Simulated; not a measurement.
# Nb-93 nuclear quadrupole resonance in LiNbO2 under strain

Cell: a diffraction structure from the COD, relaxed with PBE at fixed cell and then changed (z stretched by 1 %, ions relaxed).

```
Li Nb O
1.0
     2.92100    0.00000    0.00000
    -1.46050    2.52966    0.00000
     0.00000    0.00000   10.56359
Li Nb O
2 2 4
Direct
  0.00000 0.00000 0.00000
  0.00000 0.00000 0.50000
  0.33333 0.66667 0.75000
  0.66667 0.33333 0.25000
  0.33333 0.66667 0.12409
  0.66667 0.33333 0.62409
  0.33333 0.66667 0.37591
  0.66667 0.33333 0.87591
```

Atom numbers follow the list; atoms alike are taken as one site, whose name carries the number of the first.

The numbers come from a DFT calculation (PBE, plane waves and PAW, scalar-relativistic, collinear spin, 420 eV cutoff, Γ-centred 12×12×3 k-points, Fermi–Dirac smearing 0.02 eV). Start moments as typed (μB): 2 on each Nb, none on the rest.

Nb-93: I = 9/2, Q = -320.0 mb (year-2017 value). Static lattice, zero field.

Task: The simulated lines lie at 1.35, 2.71, 4.06, 5.42 MHz. What are |C_Q|, η and |V_zz| at Nb?

Result: For I = 9/2 and η = 0 the lines are |C_Q|/24 times 1, 2, 3 and 4; η shifts the lowest up most. Here |C_Q| = 32.5 MHz, η = 0.00 and |V_zz| = 4.20 × 10²¹ V/m². The calculation gives V_zz positive; the lines don't show the sign. The site has 6 O at 2.15 Å.

An axis of threefold or higher order runs through Nb, so V_zz lies along it and η is zero.

Without spin–orbit coupling (the program notes it for Nb) the gradients can shift by some per cent, and by up to a factor of two, as the program warns. The start moments die out, and the run ends without spin.

The relaxation (3 steps) took 23 s of wall time (23 s of CPU time) and 0.6 GiB at its peak, on 1 thread of Intel Xeon Platinum 8488C (Sapphire Rapids) (x86_64; 16 cores open to the job, memory cap 3.0 GiB, no GPU), a shared host with a load of 0.3 a core.
